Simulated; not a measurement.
# Calculated with an electronic-structure code: HfRu, relaxation

The command:

```bash
dft run input.yaml --threads 2 --pin off --max-ram 4096MiB --backend cpu --events-out ev --progress --plain --runs-dir out
```

The input file (plane waves):

```yaml
crystal:
  lattice:
    - [3.235052, 0.056704, -3.153683]
    - [0.070736, 6.618681, -0.042673]
    - [3.309157, 0.014032, 3.227788]
  atoms:
    - { symbol: Ru, position: [0.025291, 0.282038, 0.520299] }
    - { symbol: Ru, position: [0.024952, 0.756293, 0.495653] }
    - { symbol: Ru, position: [0.48631, 0.252854, 0.013696] }
    - { symbol: Ru, position: [0.496319, 0.748955, 0.015008] }
    - { symbol: Hf, position: [0.004225, 0.001274, 0.056862] }
    - { symbol: Hf, position: [0.026542, 0.539967, 0.025621] }
    - { symbol: Hf, position: [0.47676, 0.986749, 0.478068] }
    - { symbol: Hf, position: [0.477642, 0.473795, 0.48752] }
kpoints:
  mp_grid: { grid: [4, 3, 4], shift: [0.0, 0.5, 0.0] }
magnetization:
  spin_polarized: true
scf:
  occupations: { method: cold, width: 0.0161 }
  lower_state_search: "off"
hamiltonian:
  pseudopotentials: { kind: paw }
  xc: r2scan
basis:
  ecutwfc: 500
  fft_grid_basis: typed
relax:
  max_steps: 60
  cell: { p_target: 5.0 }
  f_tol: 0.03
output:
  forces: true
  stress: true
  eigenvalues: true
  bader: false
  populations: true
  elf: true
  write_potential: true
  volumetric_format: npy
  dos:
    e_range: [-12, 8]
    de: 0.05
    projected: { site_lists: { Hf: [Hf], Ru: [Ru] } }
checkpoint:
  read: saved_state
```

Origin of the cell: a strained cell with displaced atoms, so it need not be a known compound.

The saved state is a converged single point of the same cell.

Steps («new basis» is an SCF on plane waves selected anew at the same cell):

```json
{"step": "1", "ΔH (meV/atom)": "0.0", "max force component (eV/Å)": "2.873", "P (GPa)": "2.94", "volume (Å³)": "138.16", "SCF iterations": "14", "step was": "accepted"}
{"step": "2", "ΔH (meV/atom)": "-254.7", "max force component (eV/Å)": "1.671", "P (GPa)": "4.21", "volume (Å³)": "132.86", "SCF iterations": "14", "step was": "accepted"}
{"step": "3", "ΔH (meV/atom)": "-295.8", "max force component (eV/Å)": "0.010", "P (GPa)": "4.81", "volume (Å³)": "131.90", "SCF iterations": "20", "step was": "accepted"}
{"step": "4", "ΔH (meV/atom)": "-295.9", "max force component (eV/Å)": "0.001", "P (GPa)": "5.03", "volume (Å³)": "131.77", "SCF iterations": "6", "step was": "accepted"}
{"step": "5", "ΔH (meV/atom)": "-295.9", "max force component (eV/Å)": "0.000", "P (GPa)": "5.00", "volume (Å³)": "131.79", "SCF iterations": "9", "step was": "accepted"}
{"step": "6", "ΔH (meV/atom)": "-295.7", "max force component (eV/Å)": "0.000", "P (GPa)": "4.98", "volume (Å³)": "131.79", "SCF iterations": "11", "step was": "new basis"}
```

Step 1, with forces in eV/Å:

```xyz
8
Lattice="3.235 0.057 -3.154 0.071 6.619 -0.043 3.309 0.014 3.228" Properties=species:S:1:pos:R:3:forces:R:3 pbc="T T T" step=1
Ru    1.824    1.875    1.588   -1.518   -2.094    1.400
Ru    1.774    5.014    1.489    0.004    0.140    2.224
Ru    1.636    1.701   -1.500    0.447   -0.285   -1.014
Ru    1.708    4.985   -1.549    0.147    0.674   -1.265
Hf    0.202    0.009    0.170   -2.567    1.917   -1.519
Hf    0.209    3.576   -0.024   -2.228   -2.872    0.289
Hf    3.194    6.565   -0.003    2.873    0.847    0.814
Hf    3.192    3.170    0.047    2.842    1.673   -0.929
```

Step 2, with forces in eV/Å:

```xyz
8
Lattice="3.215 0.026 -3.157 0.037 6.476 -0.016 3.249 0.010 3.191" Properties=species:S:1:pos:R:3:forces:R:3 pbc="T T T" step=2
Ru    1.736    1.736    1.611   -0.772   -1.145    0.318
Ru    1.696    4.926    1.578   -0.027   -0.323    0.606
Ru    1.661    1.642   -1.549    0.038    0.235   -0.101
Ru    1.665    4.895   -1.568    0.166    0.088   -0.064
Hf    0.059    0.104    0.076   -0.248   -0.509   -0.420
Hf    0.085    3.346    0.005   -0.424   -0.324    0.103
Hf    3.280    6.450    0.060    0.534    0.307   -0.222
Hf    3.256    3.152    0.031    0.733    1.671   -0.221
```

Step 3, with forces in eV/Å:

```xyz
8
Lattice="3.203 0.003 -3.193 0.006 6.444 0.000 3.205 0.003 3.195" Properties=species:S:1:pos:R:3:forces:R:3 pbc="T T T" step=3
Ru    1.649    1.647    1.628   -0.010   -0.006   -0.002
Ru    1.652    4.869    1.628   -0.002    0.000   -0.009
Ru    1.647    1.646   -1.567    0.003    0.002    0.006
Ru    1.650    4.868   -1.567    0.004    0.002    0.008
Hf    0.045    0.035    0.030   -0.008   -0.007   -0.004
Hf    0.048    3.257    0.030   -0.005   -0.005   -0.003
Hf    3.254    6.480    0.032    0.008    0.008    0.000
Hf    3.251    3.258    0.031    0.010    0.006    0.003
```

Step 6, with forces in eV/Å:

```xyz
8
Lattice="3.200 0.000 -3.200 0.000 6.434 0.000 3.201 0.000 3.200" Properties=species:S:1:pos:R:3:forces:R:3 pbc="T T T" step=6
Ru    1.645    1.642    1.630    0.000    0.000    0.000
Ru    1.645    4.859    1.630    0.000    0.000    0.000
Ru    1.644    1.642   -1.570    0.000    0.000    0.000
Ru    1.644    4.859   -1.570    0.000    0.000    0.000
Hf    0.044    0.034    0.030    0.000    0.000    0.000
Hf    0.044    3.251    0.030    0.000    0.000    0.000
Hf    3.245    6.467    0.030    0.000    0.000    0.000
Hf    3.245    3.251    0.030    0.000    0.000    0.000
```

* Enthalpy lowered by: 295.7 meV/atom
* Volume change: -4.61 %
* Final pressure: 4.98 GPa
* Relaxation steps listed: 6
* Gap on the mesh: none (metal)

Caveats: no spin-orbit coupling, though heavy elements are present; the k mesh is coarse if the cell is a metal.

Time: 41 min on 2 threads of Arm Neoverse N1, with other jobs on the host, peak memory 1.2 GiB, from a saved density.
